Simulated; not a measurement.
An ordered 8-atom cell of Sc₃InN₄ on the wurtzite lattice (Imm2) (no longer in that coordination), relaxed with r2SCAN. It is orthorhombic, Imm2 (No. 44); conventional cell a = 3.722 Å, b = 9.128 Å, c = 6.456 Å, 13.71 Å³ an atom. In has 5 N at 2.17–2.36 Å; Sc has 5 N at 2.15–2.29 Å; N has 4 Sc at 2.15–2.21 Å and 1 In at 2.36 Å; N has 4 Sc at 2.13–2.29 Å and 1 In at 2.17 Å; Sc has 5 N at 2.12–2.21 Å; N has 3 Sc at 2.12–2.28 Å and 2 In at 2.18 Å.

```
In Sc N
1.0
     5.54454   -1.86085   -0.71353
     5.54454    1.86085   -0.71353
    -3.02483    0.00000    5.70390
In Sc N
1 3 4
Direct
  0.03125 0.03125 0.36693
  0.28157 0.28157 0.94805
  0.53125 0.53125 0.86340
  0.78094 0.78094 0.44742
  0.77282 0.77282 0.10574
  0.03125 0.03125 0.70334
  0.28968 0.28968 0.62260
  0.53125 0.53125 0.19252
```

The questions ask for values computed with an electronic-structure code on this geometry. The cell comes from a prototype generator: it can be a known phase or a hypothetical one. No magnetic order is allowed.

Given (8×8×8 mesh): The PBE gap is indirect, 1.50 eV (Γ to X–F₀ (0.80 of the way from X)), below the direct gap of 1.70 eV at Γ.

(1) Estimate the gap with PBE+SOC on 8×8×8.

(2) How does the gap change from PBE to r2SCAN (8×8×8)?

(3) Estimate the gap with HSE06 on 4×4×4.

(4) Estimate the gap with PBE0 on 4×4×4.

(5) Roughly how does the cost of the PBE0 run (4×4×4) compare with r2SCAN's (8×8×8)?

(6) What do these levels agree on?

Answers

(1) PBE+SOC gives an indirect gap of 1.50 eV, from Γ to X–F₀ (0.77 of the way from X); the least direct gap is 1.70 eV at Γ. The gap differs by 0.00 eV from PBE's.

(2) With r2SCAN the valence top lies at Γ and the conduction bottom at X–F₀ (0.77 of the way from X), 1.88 eV higher; the smallest vertical gap, at Γ, is 2.10 eV. The gap differs by +0.38 eV from PBE's.

(3) The HSE06 gap is indirect, 2.65 eV (Γ to X–F₀ (0.77 of the way from X)), below the direct gap of 2.74 eV at Γ. The gap differs by +1.15 eV from PBE's.

(4) With PBE0 the valence top lies at Γ and the conduction bottom at X–F₀ (0.77 of the way from X), 3.35 eV higher; the smallest vertical gap, at Γ, is 3.41 eV. The gap differs by +1.85 eV from PBE's.

(5) About 4 times as much (8 core-minutes against 120 core-seconds, on 4 threads of Arm Neoverse V2, with other jobs on the host).

(6) r2SCAN covers 33 % of the step from PBE to HSE06, while HSE06 needs about 4 times r2SCAN's rough cost (on a coarser mesh). For gaps to 0.1 eV, spin-orbit coupling (up to 0.01 eV here) can be left out. Among these functionals the gap stays indirect.

Only the levels marked +SOC include spin-orbit coupling.

Where an edge lies off the special points, it is a point of the mesh or the k point where a search put PBE's edge or least direct gap, reused for the other functionals, whose own edges may lie a little apart; PBE's own value is read along its path and can be a few hundredths of an eV high.
